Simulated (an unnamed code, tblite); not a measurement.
## A script for GeF (GFN2-xTB)

These are simulated results from tblite 0.8.0, not measurements. The cell was built from a prototype and was relaxed with r2SCAN in plane waves (unnamed code). It may be hypothetical. It is a single sheet, repeated along a and b, with vacuum along c. All runs are without spin polarisation.

The sheet's in-plane cell has a = 4.171 Å, b = 4.171 Å (γ = 120.0°), and its outermost atoms lie 4.09 Å apart along the normal. Around Ge lie 1 F at 1.74 Å and 3 Ge at 2.48 Å; around F lie 1 Ge at 1.74 Å.

tblite solves periodic systems at the zone centre alone, so the script builds a cluster of 3×3×1 conventional cells (36 atoms), which folds in a coarse mesh of k points.

run.py reads:

```python
import json
from ase import Atoms
from ase.build import make_supercell
from ase.units import Bohr, GPa, Hartree
from tblite.interface import Calculator

atoms = Atoms(['Ge', 'Ge', 'F', 'F'],
              cell=[[4.1711896, 0.0, 0.0], [-2.0855948, 3.61235616, 0.0], [0.0, 0.0, 31.7708]],
              scaled_positions=[[0.333333333, 0.666666667, 0.324210541], [0.666666667, 0.333333333, 0.305298316], [0.333333333, 0.666666667, 0.379124214], [0.666666667, 0.333333333, 0.250384644]],
              pbc=True)
cluster = make_supercell(atoms, [[3, 0, 0], [0, 3, 0], [0, 0, 1]])
calc = Calculator('GFN2-xTB', cluster.numbers, cluster.positions / Bohr, lattice=cluster.cell[:] / Bohr, periodic=cluster.pbc)
calc.set('temperature', 0.02 / Hartree)
calc.set('max-iter', 150)
res = calc.singlepoint()
levels = res.get('orbital-energies') * Hartree
nv = round(res.get('orbital-occupations').sum() / 2)
cells = len(cluster) // len(atoms)
out = {'energy_per_cell': res.get('energy') * Hartree / cells, 'homo': levels[nv - 1], 'lumo': levels[nv],
       'stress': (-res.get('virial') * Hartree / cluster.get_volume() / GPa).tolist(), 'charges': res.get('charges')[:len(atoms)].tolist(), 'electrons': 2 * nv / cells}
json.dump(out, open('results.json', 'w'))
for key, value in out.items():
    print(key, value)
```

Command: `python run.py`.

Output:

```
------------------------------------------------------------
  cycle        total energy    energy error   density error
------------------------------------------------------------
      1     -120.4999596146  -1.2059853E+02   4.7965139E-01
      2     -121.2761743047  -7.7621469E-01   6.3110227E-01
      3     -121.1952562263   8.0918078E-02   7.5109053E-01
      4     -121.3398688635  -1.4461264E-01   1.2770190E-02
      5     -121.3457118609  -5.8429974E-03   1.7036273E-02
      6     -121.3459465399  -2.3467897E-04   1.4914762E-03
      7     -121.3459405954   5.9444941E-06   5.0829596E-04
      8     -121.3459435516  -2.9561897E-06   5.1782394E-04
      9     -121.3459477066  -4.1550150E-06   2.1867842E-05
     10     -121.3459477064   2.6219027E-10   1.5859418E-05
------------------------------------------------------------

energy_per_cell -366.8879361700566
homo -11.24628059237614
lumo -11.246280559973963
stress [[1.8228308790486323, -3.7193235744102124e-06, -2.068969295315188e-08], [-3.719323574379525e-06, 1.822826583199267, 1.3526099335722146e-08], [-2.0689692952267473e-08, 1.352609933901656e-08, 0.6630579989425419]]
charges [0.2274166722959884, 0.22741600622545094, -0.2273893883004232, -0.2273893036753889]
electrons 22.0
```

The cycle table is in hartree for the whole cluster, and the lines after it are in eV (the energy for one cell). The printed stress is in GPa and positive in compression, and the pressure is its mean diagonal, here averaged over the vacuum too.

GFN2-xTB gives no gap at the points read. On the same cell, plane-wave PBE (unnamed code, 12×12×1 k points and the special points) gives a gap of 0.15 eV and r2SCAN a gap of 0.38 eV; on shared hosts these took about 19 and 51 core-seconds on the 4-atom cell. Semilocal gaps usually lie below measured ones.

xTB was fitted mostly to molecules, and a small cluster samples few k points, so gaps, pressures and kinks along a curve can be far from a solid's.

Spin-orbit coupling is left out.
